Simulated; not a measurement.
# A frame of liquid Al2O3 from 2400 K (135 atoms): where an added charge goes, part 3 of 4

Aim: add and remove one electron in a frame of liquid Al2O3 from 2400 K (135 atoms), with atoms held and relaxed, and read trapping energy and localisation.

Kohn-Sham DFT, PBE, PAW (set soft_2), plane waves.

The cell: 54 Al and 81 O. The network of bonds at the start is that of the classical potential that made the cell. Only the Γ point is sampled, in a cell whose shortest periodic width is 12 Å. The liquid is relaxed first.

So far. Step 6 (An extra electron, atoms relaxed): The relaxation converged after 3 steps, 0.0122 eV below its start, with a largest force component of 0.023 eV/Å. Step 6 (An extra electron, atoms relaxed): An extra electron, atoms relaxed: the energy stands 7.83 eV above that of the reference, with a moment of 0.81 μB.

## (7) An extra electron, levels at the relaxed geometry

A single point at the new geometry gives levels and spin density.

The input, input.yaml:

```yaml
crystal:
  lattice:
    - [11.6084, 0.0, 0.0]
    - [0.0, 11.6084, 0.0]
    - [0.0, 0.0, 11.6084]
  atoms:
    - { symbol: Al, position: [0.50232, 0.7498, 0.61047] }
    - { symbol: Al, position: [0.48949, 0.67311, 0.39799] }
    - { symbol: Al, position: [0.16934, 0.24127, 0.35436] }
    - { symbol: Al, position: [0.53504, 0.87953, 0.25346] }
    - { symbol: Al, position: [0.82771, 0.88859, 0.27553] }
    - { symbol: Al, position: [0.53404, 0.07827, 0.42868] }
    [... 123 atom lines left out ...]
    - { symbol: O, position: [0.30014, 0.48751, 0.91627] }
    - { symbol: O, position: [0.12687, 0.98546, 0.24131] }
    - { symbol: O, position: [0.50745, 0.06277, 0.00574] }
    - { symbol: O, position: [0.33202, 0.94174, 0.13875] }
    - { symbol: O, position: [0.57899, 0.79987, 0.37531] }
    - { symbol: O, position: [0.05026, 0.98194, 0.97733] }
total_charge: -1
kpoints:
  mp_grid: { grid: [1, 1, 1] }
hamiltonian:
  xc: pbe
scf:
  occupations: { method: fermi_dirac, width: 0.01 }
  lower_state_search: "off"
output:
  forces: true
  stress: true
  populations: true
  dos:
    method: { smearing: { sigma: 0.1 } }
    de: 0.1
    projected: { site_lists: { Al: [Al], O: [O] } }
  eigenvalues: true
  write_density: true
  write_potential: true
  volumetric_format: npy
magnetization:
  spin_polarized: true
  initial_magnetization: 1
```

Launch:

```
$ dft run input.yaml --threads 4 --pin off --max-ram 8192MiB --backend cpu --events-out ev --progress --plain --runs-dir out
```

Numbers of over 12 decimals in the logs are rounded to 6 here.

Log:

```text
[...]
Crystal: 135 atoms, lattice volume = 1564.289 Å³
Basis set: ecut = 420 eV, 30647 PW (Γ), exchange–correlation on 160×160×160 points (8 copies of the dense FFT grid, shifted against one another)
Bands: 460, of which v1, the nominal top of the filled ones, is band 325 counted from 1 (324 counted from 0)
Symmetry: 1 space group operations
[...]
k-points: 1
[...]
Starting moments: Σ|m| = 1 μB on 135 of 135 sites
[...]
SCF iter   1: F=—  HF=-75222.701184 eV  |F-HF|=—  |Δ(HF+E_count)|=         —  Δρ=5.95e-2 (↑5.89e-2 ↓5.95e-2)  dr2=2.37e2  dr2_m=2.21e-3  M=1.000 μB ∫|m|=1.002 μB  β_m=1.00  ethr=3.10e-3  ⟨swp⟩=6.0  Hψ=3940  notcnv=0  defer=84
[...]
SCF iter  16: F=-75155.848567 eV  HF=-75155.848567 eV  |F-HF|=5.76e-9  |Δ(HF+E_count)|=   6.09e-8  Δρ=5.81e-7 (↑5.64e-7 ↓5.81e-7)  dr2=1.48e-8  dr2_m=4.32e-10  M=0.813 μB ∫|m|=0.859 μB  ethr=3.36e-12  ⟨swp⟩=5.0  Hψ=4730  notcnv=0
SCF 1 converged in 16 iterations: F = -75155.848567 eV  dr2 = 1.48e-8
[...]
SCF converged after 16 iterations
Magnetization: 0.8133 μB (324.9066 up, 324.0934 down)
Absolute magnetization: 0.8607 μB (∫|ρ↑−ρ↓|, with the PAW one-centre terms)
[...]
Per-site moments (μB) at R_I (Å): [(0.00134673, 0.738968), (0.00110456, 0.750930), (0.00201587, 0.721483), (0.00378592, 0.728173), (0.00188283, 0.726454), [...]
Free energy (F): -75155.848567 eV
[...]
Internal energy: -75155.842362 eV  (E = F + TS)
E sigma→0 (E₀):  -75155.845464 eV
Entropy (-TS):   -0.006205 eV (-0.046 meV/atom)
Fermi energy:    7.819992 eV
[...]
--- Forces (eV/Å), atoms counted from 1 ---
  atom   1  Al    -0.00040869     0.00275393     0.00397502
  atom   2  Al    -0.00172758    -0.00301664     0.01688385
  atom   3  Al     0.00112781     0.00765793    -0.00550521
  atom   4  Al     0.00241354    -0.02166924     0.00187484
  atom   5  Al     0.00106954     0.00927547    -0.00439111
  atom   6  Al     0.00121486     0.00078684     0.01199456
  atom   7  Al    -0.00171024     0.00187242    -0.00594609
  atom   8  Al    -0.00373867     0.01916212     0.00001851
  atom   9  Al    -0.01394215     0.01147602     0.00057498
  atom  10  Al     0.01930457     0.01404714     0.00228272
  atom  11  Al    -0.00454808    -0.00329178    -0.00237696
  atom  12  Al     0.00095697     0.00270968    -0.00174834
  atom  13  Al     0.00431337    -0.00888655     0.02388105
  atom  14  Al     0.00396500    -0.00331012     0.00335515
[...]
atom 134  O     -0.00484222     0.00425932    -0.00543834
  atom 135  O      0.00484199     0.00035312     0.00018552
  max |Σ_I F_I| component: 1.63e-4 eV/Å
--- Stress (GPa, compression-positive) ---
       -2.767476      -1.981860      -0.439331
       -1.981849      -0.262187       0.960862
       -0.439322       0.960860      -2.760379
  P = ⅓ Tr σ = -1.9300 GPa (-19.300 kbar)
--- Band table (eV) ---
[...]
--- Löwdin populations: 135 sites ---
  site symbol       q [e]    m [muB]
     0     Al      1.6407     0.0127
     1     Al      1.6715     0.0091
     2     Al      1.6809     0.0169
[...]
134      O      6.8174     0.0016
  spilling = 0.008517 (of n_electrons = 649.000000)
```

The job ended after 85 s (4 threads of Arm Neoverse V2, shared host; peak memory 3.6 GiB).

An extra electron, levels at the relaxed geometry: the energy stands 7.83 eV above that of the reference, with a moment of 0.81 μB.

The levels nearest the highest filled one (over half full), pooled over k-points and spins:

```
level less the highest filled one (eV)  occupation
                                 -3.21           1
                                 -2.98           1
                                 -2.97           1
                                     0       0.907
                                0.0455       0.093
                                  1.37           0
                                  1.45           0
                                  1.63           0
```

Spin density in the ac plane at fractional y = 0.002, with atoms of Al and O within 0.2 Å of it.

Ten even steps from '0' (-0.58 × 1e-3 e/Å³) to '9' (6.11 × 1e-3 e/Å³), each cell a mean:
```
123101111111221100011110110011110
011011110001112111111110000111111
111111110000111111111111111100011
111111111100001111111101110011101
111000111100000011000000110013210
100110111110000011012210111011100
100110111110000011001110111000011
110000111111111111110011110001111
211111111001111111111111100110112
111122110001111222211111102631111
111122211111122333321111101320111
111122222111234566531000011001111
111122222222235788621341011111111
111122211222223455411780012111011
111122112332100011211220012112101
111111123553105930121101121128510
111010123443103200221111122113211
110152012222100013331100122211011
110032011111111245531000022221111
221000011000012345532100122211112
222111111001001233332211122110011
221111111110011111222321111100011
111111112221111000011221010001111
022101111222221011001110121011110
```
Columns run along a (11.6 Å), rows up along c (11.6 Å). Atoms in or near the plane, at fractional coordinates: Al at (0.06, 0.38), Al at (0.52, 0.86), Al at (0.16, 0.87), O at (0.83, 0.60), O at (0.88, 0.80), O at (0.90, 0.35), O at (0.45, 0.33), O at (0.67, 0.44), O at (0.13, 0.24).

## (8) Neutral at the geometry of the electron

The neutral cell at the new geometry gives the energy of that geometry without the charge.

The input, input.yaml:

```yaml
crystal:
  lattice:
    - [11.6084, 0.0, 0.0]
    - [0.0, 11.6084, 0.0]
    - [0.0, 0.0, 11.6084]
  atoms:
    [... the 135 atom lines of step 7 ...]
kpoints:
  mp_grid: { grid: [1, 1, 1] }
hamiltonian:
  xc: pbe
scf:
  occupations: { method: fixed }
output:
  forces: true
  stress: true
  populations: true
  dos:
    method: { smearing: { sigma: 0.1 } }
    de: 0.1
    projected: { site_lists: { Al: [Al], O: [O] } }
  eigenvalues: true
```

Log:

```text
[...]
Crystal: 135 atoms, lattice volume = 1564.289 Å³
Basis set: ecut = 420 eV, 30647 PW (Γ), exchange–correlation on 160×160×160 points (8 copies of the dense FFT grid, shifted against one another)
Bands: 459, of which v1, the nominal top of the filled ones, is band 324 counted from 1 (323 counted from 0)
Symmetry: 1 space group operations
[...]
k-points: 1
[...]
SCF iter   1: F=—  HF=-75163.654620 eV  |F-HF|=—  |Δ(HF+E_count)|=         —  Δρ=2.44e-3  dr2=1.07e-1  ethr=1.77e-3  ⟨swp⟩=5.0  Hψ=1635  notcnv=0  defer=133
[...]
SCF iter   8: F=—  HF=-75163.663727 eV  |F-HF|=—  |Δ(HF+E_count)|=   1.75e-6  Δρ=9.58e-6  dr2=1.14e-6  ethr=3.35e-10  ⟨swp⟩=2.0  Hψ=654  notcnv=0  defer=129
SCF iter   9: F=-75163.663727 eV  HF=-75163.663727 eV  |F-HF|=1.04e-8  |Δ(HF+E_count)|=   1.97e-8  Δρ=2.10e-6  dr2=6.06e-8  ethr=1.54e-11  ⟨swp⟩=18.0  Hψ=3319  notcnv=0
SCF 1 converged in 9 iterations: F = -75163.663727 eV  dr2 = 6.06e-8
[...]
SCF converged after 9 iterations
Free energy (F): -75163.663727 eV
[...]
Internal energy: -75163.663727 eV  (E = F + TS)
E sigma→0 (E₀):  -75163.663727 eV
Fermi energy:    4.887745 eV
[...]
Σ components = -75163.663727   (vs F -75163.663727, Δ=0.00e0)
--- Forces (eV/Å), atoms counted from 1 ---
  atom   1  Al    -0.00796977    -0.00422935     0.00275735
  atom   2  Al     0.00430060     0.00888292     0.04711989
  atom   3  Al    -0.03526466    -0.06088638     0.02325037
  atom   4  Al     0.02280885    -0.12409665     0.08863669
[...]
atom 135  O      0.00856508    -0.00454681     0.02908288
  max |Σ_I F_I| component: 6.21e-5 eV/Å
--- Stress (GPa, compression-positive) ---
       -2.990001      -2.005644      -0.417448
       -2.005633      -0.423198       0.945174
       -0.417439       0.945172      -2.940287
  P = ⅓ Tr σ = -2.1178 GPa (-21.178 kbar)
--- Band table (eV) ---
[...]
--- Löwdin populations: 135 sites ---
  site symbol       q [e]
     0     Al      1.6252
     1     Al      1.6593
     2     Al      1.6620
[...]
134      O      6.8150
  spilling = 0.008470 (of n_electrons = 648.000000)
```

The job ended after 32 s (4 threads; peak memory 2.1 GiB).

Neutral at the geometry of the electron: the energy stands 0.0125 eV above that of the reference.

## (9) An extra hole, atoms held

The electron count changes by one with the atoms held: a vertical process, on a uniform background, with spin and a narrow Fermi–Dirac smearing. Its energy against the neutral cell hangs on the program's zero of potential.

Changes to input.yaml since step 8:

```diff
@@ -6,3 +6,4 @@
   atoms:
-    [... the 135 atom lines of step 7 ...]
+    [... the 135 atom lines of step 4 ...]
+total_charge: 1
 kpoints:
@@ -12,3 +13,4 @@
 scf:
-  occupations: { method: fixed }
+  occupations: { method: fermi_dirac, width: 0.01 }
+  lower_state_search: "off"
 output:
@@ -22 +24,7 @@
   eigenvalues: true
+  write_density: true
+  write_potential: true
+  volumetric_format: npy
+magnetization:
+  spin_polarized: true
+  initial_magnetization: 1
```

Log:

```text
[...]
Crystal: 135 atoms, lattice volume = 1564.289 Å³
Basis set: ecut = 420 eV, 30647 PW (Γ), exchange–correlation on 160×160×160 points (8 copies of the dense FFT grid, shifted against one another)
Bands: 459, of which v1, the nominal top of the filled ones, is band 324 counted from 1 (323 counted from 0)
Symmetry: 1 space group operations
[...]
k-points: 1
[...]
Starting moments: Σ|m| = 1 μB on 135 of 135 sites
[...]
SCF iter   1: F=—  HF=-75241.867699 eV  |F-HF|=—  |Δ(HF+E_count)|=         —  Δρ=6.24e-2 (↑6.24e-2 ↓6.23e-2)  dr2=2.60e2  dr2_m=3.24e-1  M=1.000 μB ∫|m|=1.024 μB  β_m=1.00  ethr=3.10e-3  ⟨swp⟩=6.0  Hψ=3922  notcnv=0  defer=82
[...]
SCF iter   2: F=—  HF=-75182.296498 eV  |F-HF|=—  |Δ(HF+E_count)|=         —  Δρ=2.91e-2 (↑2.71e-2 ↓2.91e-2)  dr2=6.00e1  dr2_m=2.68e-1  M=0.211 μB ∫|m|=0.392 μB  β_m=0.30  ethr=3.10e-3  ⟨swp⟩=2.0  Hψ=1718  notcnv=0  defer=256
[...]
spin=Collinear: Kerker preconditioning applied to the charge; magnetization (m = ρ↑ − ρ↓) channel mixes plain (no charge-response kernel on spin).
SCF iter   3: F=—  HF=-75173.777528 eV  |F-HF|=—  |Δ(HF+E_count)|=    8.52e0  Δρ=2.07e-2 (↑1.97e-2 ↓2.07e-2)  dr2=2.94e1  dr2_m=1.31e-1  M=0.085 μB ∫|m|=0.344 μB  β_m=0.30  ethr=3.10e-3  ⟨swp⟩=2.5  Hψ=1171  notcnv=0  defer=256
SCF iter   4: F=—  HF=-75169.524612 eV  |F-HF|=—  |Δ(HF+E_count)|=    4.25e0  Δρ=1.66e-2 (↑1.31e-2 ↓1.66e-2)  dr2=1.25e1  dr2_m=3.59e-1  M=0.833 μB ∫|m|=0.953 μB  β_m=0.30  ethr=3.10e-3  ⟨swp⟩=2.0  Hψ=1167  notcnv=0  defer=256
[...]
SCF iter  14: F=—  HF=-75168.215803 eV  |F-HF|=—  |Δ(HF+E_count)|=   3.49e-2  Δρ=2.75e-3 (↑8.23e-4 ↓2.75e-3)  dr2=4.37e-1  dr2_m=1.96e-2  M=0.996 μB ∫|m|=1.077 μB  β_m=0.30  ethr=1.25e-4  ⟨swp⟩=2.5  Hψ=684  notcnv=0  defer=256
[...]
SCF iter  17: F=—  HF=-75168.209459 eV  |F-HF|=—  |Δ(HF+E_count)|=   2.31e-3  Δρ=4.21e-3 (↑5.84e-4 ↓4.21e-3)  dr2=3.95e-1  dr2_m=6.80e-2  M=1.000 μB ∫|m|=1.098 μB  β_m=0.11  ethr=2.63e-5  ⟨swp⟩=2.5  Hψ=702  notcnv=0  defer=256  recentre
[...]
SCF iter  40: F=-75168.204735 eV  HF=-75168.204735 eV  |F-HF|=5.25e-9  |Δ(HF+E_count)|=  4.95e-10  Δρ=5.47e-7 (↑1.54e-7 ↓5.47e-7)  dr2=7.78e-9  dr2_m=1.25e-9  M=0.998 μB ∫|m|=1.092 μB  β_m=0.29  ethr=1.50e-12  ⟨swp⟩=4.0  Hψ=3378  notcnv=0
SCF iter  41: F=-75168.204735 eV  HF=-75168.204735 eV  |F-HF|=2.68e-9  |Δ(HF+E_count)|=  3.93e-10  Δρ=3.28e-7 (↑9.71e-8 ↓3.28e-7)  dr2=3.63e-9  dr2_m=4.43e-10  M=0.998 μB ∫|m|=1.092 μB  ethr=1.20e-12  ⟨swp⟩=4.0  Hψ=3391  notcnv=0
SCF 1 converged in 41 iterations: F = -75168.204735 eV  dr2 = 3.63e-9
[...]
SCF converged after 41 iterations
Magnetization: 0.9985 μB (323.9992 up, 323.0008 down)
Absolute magnetization: 1.0938 μB (∫|ρ↑−ρ↓|, with the PAW one-centre terms)
[...]
Per-site moments (μB) at R_I (Å): [(-5.0163088236906484e-5, 0.738124), (-0.000159659, 0.750729), (-2.3502332555709102e-5, 0.720898), (-5.825004478403084e-5, 0.726105), (-0.000110793, [...]
Free energy (F): -75168.204735 eV
[...]
Internal energy: -75168.187476 eV  (E = F + TS)
E sigma→0 (E₀):  -75168.196105 eV
Entropy (-TS):   -0.017259 eV (-0.128 meV/atom)
Fermi energy:    4.414488 eV
[...]
Σ components = -75168.204735   (vs F -75168.204735, Δ=0.00e0)
--- Forces (eV/Å), atoms counted from 1 ---
  atom   1  Al     0.14230448    -0.15602360    -0.11492969
  atom   2  Al     0.02436107    -0.12780520     0.02669413
  atom   3  Al     0.10420156     0.05920818    -0.01464976
  atom   4  Al    -0.01562271     0.09906325    -0.08863511
[...]
atom 135  O      0.10576794     0.01711819    -0.07257551
  max |Σ_I F_I| component: 1.96e-4 eV/Å
--- Stress (GPa, compression-positive) ---
       -2.385477      -1.880215      -0.314948
       -1.880203       0.140717       0.910523
       -0.314939       0.910521      -2.322364
  P = ⅓ Tr σ = -1.5224 GPa (-15.224 kbar)
--- Band table (eV) ---
[...]
--- Löwdin populations: 135 sites ---
  site symbol       q [e]    m [muB]
     0     Al      1.6206    -0.0010
     1     Al      1.6550    -0.0013
     2     Al      1.6564    -0.0006
[...]
134      O      6.8111     0.0037
  spilling = 0.008402 (of n_electrons = 647.000000)
```

The job ended after 2.1 min (4 threads; peak memory 3.6 GiB; 8.3 min of CPU time).

An extra hole, atoms held: the energy stands 4.53 eV below that of the reference, with a moment of 1.00 μB.

The levels nearest the highest filled one (over half full), pooled over k-points and spins:

```
level less the highest filled one (eV)  occupation
                               -0.0556       0.998
                               -0.0316       0.978
                               -0.0187       0.925
                                     0       0.655
                                0.0086       0.446
                                  3.48           0
                                  3.49           0
                                  4.89           0
```

Spin density in the ac plane at fractional y = 0.001, with atoms of Al and O within 0.2 Å of it.

Values in units of 1e-2 e/Å³, 13 rows by 16 columns, each cell a mean:
```
0.1 0.2 0.0 0.0 0.2 0.1 0.0 0.0 0.0 0.0 0.0 0.0 0.1 0.0 0.0 0.0
0.0 0.0 0.0 0.0 0.1 0.2 0.6 0.1 0.0 0.0 0.0 0.0 0.0 0.0 0.0 0.0
0.0 0.0 0.0 0.0 0.0 2.9 6.3 0.1 0.0 0.4 0.6 0.1 0.0 0.1 0.3 0.1
0.0 0.0 0.0 0.0 0.0 0.2 0.4 0.4 0.0 0.8 1.0 0.0 0.0 0.0 0.0 0.0
0.0 0.0 0.0 0.0 0.0 0.0 0.0 0.0 0.0 0.0 0.0 0.0 0.0 0.1 0.0 0.0
0.0 0.0 0.0 0.0 0.0 0.0 0.0 0.0 0.0 0.0 0.0 0.0 0.0 0.3 0.1 0.0
0.0 0.0 0.0 0.0 0.0 0.0 0.0 0.0 0.0 0.0 0.0 0.0 0.0 0.0 0.0 0.0
0.0 0.0 0.0 0.0 0.0 0.0 0.0 0.0 0.0 0.0 0.0 0.0 0.0 0.0 0.2 0.0
0.0 0.0 0.0 0.0 0.0 0.0 0.0 0.1 0.0 0.0 0.0 0.0 0.0 0.0 0.7 0.1
0.0 0.5 0.4 0.0 0.0 0.0 0.0 0.0 0.0 0.0 0.0 0.0 0.0 0.0 0.0 0.0
0.0 0.2 0.1 0.0 0.0 0.0 0.0 0.0 0.0 0.0 0.0 0.0 0.0 0.0 0.0 0.0
0.0 0.0 0.0 0.0 0.0 0.0 0.0 0.0 0.0 0.0 0.0 0.0 0.0 0.0 0.0 0.0
0.1 0.2 0.0 0.0 0.0 0.0 0.0 0.0 0.0 0.0 0.0 0.0 0.0 0.0 0.0 0.0
```
Columns run along a (11.6 Å), rows up along c (11.6 Å). Atoms in or near the plane, at fractional coordinates: Al at (0.06, 0.38), Al at (0.52, 0.86), Al at (0.16, 0.87), O at (0.83, 0.60), O at (0.88, 0.80), O at (0.90, 0.35), O at (0.45, 0.33), O at (0.67, 0.44), O at (0.13, 0.24).

(Part 3 of 4 ends here.)

[Logs are printed without paths, hosts, clocks, repeated set-up lines and the standing remarks that a program may print on its own settings, such as how far it seeks lower states.]

[Hosts, paths, dates, database ids (printed as entryN), source tags and the programs' standing remarks are cut or masked in the printed files.]
